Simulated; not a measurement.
The calculation used DFT PBE, scalar-relativistic, plane waves, PAW. All cells share a 420 eV cutoff and Γ-centred k meshes spaced at most about 0.3 Å⁻¹ (about 0.25 or finer for metals, 2π included). No spin polarisation in the final relaxations.

These are static total energies at zero pressure. All come from trial cells, and lower structures may exist. Only a and b repeat, and vacuum parts each sheet from its images along c.

Question: Order these relaxed structures of Bi by energy, lowest first, with the energy over the lowest of them.
A.

```
CELL_PARAMETERS angstrom
3.30138 0.00000 0.00000
-1.65069 2.85908 0.00000
0.00000 0.00000 23.80000
ATOMIC_POSITIONS crystal
Bi 0.00000 0.00000 0.29412
```

B.

```
CELL_PARAMETERS angstrom
3.12933 0.00000 0.00000
0.00000 3.12933 0.00000
0.00000 0.00000 23.80000
ATOMIC_POSITIONS crystal
Bi 0.50000 0.50000 0.29412
```

Answer: B (0 meV/atom), A (23 meV/atom). Forms: B p4/mmm; A p6/mmm. Counting all near atoms (those within 1.25 times the shortest distance at each site): B has Bi 4; A has Bi 6.

Spin–orbit coupling, which can matter for Bi, is left out. Cells relaxed within their symmetry can be saddle points. Some candidate types were left out of the draw beforehand, so a known form may be missing.

Time and hardware: of two of the runs behind this (PBE cell relaxation), the shorter needed 37 s of wall time and the longer 43 s, on one thread of Arm Neoverse V2. Launch command: `dft run input.yaml --threads 1 --pin off --max-ram 2048MiB --backend cpu --events-out ev --progress --plain --runs-dir out`. The hosts were shared, so the times are rough. The program was a development build.
